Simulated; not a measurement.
**SiC: the cell at several levels of theory**

The task here is to estimate one member of a computed series from the others.

Program: an electronic-structure code. PAW datasets, plane waves, zero pressure. The cell comes from a prototype generator: it can be a known phase or a hypothetical one. Spin polarisation is off.

**The cell**

The sheet's in-plane cell has a = 2.952 Å, b = 2.952 Å (γ = 120.0°), and its outermost atoms lie 0.40 Å apart along the normal. Around Si lie 3 C at 1.75 Å; around C lie 3 Si at 1.75 Å.

Structure file:

```cif
data_structure
_symmetry_space_group_name_H-M 'P 1'
_symmetry_Int_Tables_number 1
_cell_length_a 2.9522
_cell_length_b 2.9522
_cell_length_c 16.0000
_cell_angle_alpha 90.000
_cell_angle_beta 90.000
_cell_angle_gamma 120.000
_cell_volume 120.76
loop_
_atom_site_label
_atom_site_type_symbol
_atom_site_fract_x
_atom_site_fract_y
_atom_site_fract_z
_atom_site_occupancy
Si1 Si 0.33333 0.66667 0.50000 1
C1 C 0.66667 0.33333 0.52500 1
```
Two periodic directions, a and b.

The first run:

The input, input.yaml:

```yaml
crystal:
  lattice:
    - [2.9521772847, 0.0, 0.0]
    - [-1.4760886423, 2.556660525, 0.0]
    - [0.0, 0.0, 16.0]
  atoms:
    - { symbol: Si, position: [0.3333333333, 0.6666666667, 0.5] }
    - { symbol: C, position: [0.6666666667, 0.3333333333, 0.525] }
  periodic: [true, true, false]
kpoints:
  mp_grid: { grid: [12, 12, 1] }
hamiltonian:
  xc: pbe
scf:
  occupations: { method: fermi_dirac, width: 0.02 }
relax:
  f_tol: 0.005
  cell: {}
```

Among the steps run: PBE: cell and atoms; r2SCAN: cell and atoms; Relaxation with PBEsol; LDA: cell and atoms; Relaxation with HSE06.

One table of the session follows, with a row left open; its other results are not shown here.

It belongs to the step «The cells side by side». 

```
 level  a (Å)  area (Å²/atom)
   PBE  3.097           4.152
r2SCAN  3.078           4.104
PBEsol      ?               ?
   LDA  3.067           4.072
 HSE06  3.074           4.093
```

Q: Estimate the row for PBEsol from the others.

The run gave: a (Å): 3.085; area (Å²/atom): 4.122. In the column «a (Å)» it lies between r2SCAN (3.078) and PBE (3.097).

The first relaxation changed the area by +10.0 % from the start. The area runs from LDA (least) to PBE (most), a spread of 2.0 %, or 1.0 % in length if all axes shared it alike. The meshes differ: PBE 12×12×1, r2SCAN 12×12×1, PBEsol 12×12×1, LDA 12×12×1, HSE06 6×6×1.

Limits of these values: Warnings in the runs' records: band table not solved further, structure snapped to symmetry, slab cell height set, xc potential rough in thin density.

Wall-clock times with 2 atoms in the input: PBEsol relaxation, 10 s; LDA relaxation, 13 s; r2SCAN relaxation, 16 s; PBE relaxation, 27 s; HSE06 relaxation, 88 s. They ran on one NVIDIA H100 GPU, with 2 threads of AMD EPYC 7R13 (Zen 3). This isn't a like-for-like benchmark. The hosts were shared, so the times are rough. The program was a development build.
